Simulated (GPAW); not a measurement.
## AgAu in GPAW: the effect of target pressure

AgAu:

```
Ag Au
1.0
     2.91800    0.00000    0.00000
     0.00000    2.91800    0.00000
     0.00000    0.00000    4.18952
Ag Au
1 1
Direct
  0.00000 0.00000 0.00000
  0.50000 0.50000 0.50000
```

The cell was built by a generator and needn't be a form met in nature.

Alike in all runs:

```yaml
Program: GPAW 26.7.0
Task: relaxation of cell and atoms
Functional: PBE
Potentials_or_basis: GPAW PAW data sets (gpaw-data 1.2.1)
Cutoff: 600 eV
Basis: pw
k_mesh: 8 × 8 × 6
Occupations: fermi-dirac, width 0.05 eV
Spin: no spin polarisation
```

Each run relaxes the cell or the atoms first.

| target pressure | target pressure | relaxed volume (Å³/atom) |
| --- | --- | --- |
| 0 GPa | - | 17.98 |
| 2 GPa | 2 GPa | ? |
| 5 GPa | 5 GPa | 17.29 |
| 10 GPa | 10 GPa | 16.75 |
| 20 GPa | 20 GPa | 15.88 |
| 30 GPa | 30 GPa | 15.25 |

Problem. What does the run with target pressure 2 GPa give?

Solution. Relaxed volume 17.66 Å³/atom.

Worked out: In Murnaghan's law V^(-B') rises as a straight line in P. The other rows fit best with B' = 5.1, V0 = 17.98 Å³/atom and B0 = 116 GPa, which gives 17.69 Å³/atom at 2 GPa, against the run's 17.66.

Caveats: with these Cu and Au data sets, volumes or pressures lay over 1.5 % or 2 GPa off other programs in two to four cells of ten; the real-space grid changes only in steps as the cell moves.

Time and hardware: 6 timed runs behind this (PBE cell relaxation; inputs of 2 atoms) took 2.7 to 3.6 min of wall time each (median 3.1 min), on one thread of Arm Neoverse V2. The hosts were shared, so the times are rough.
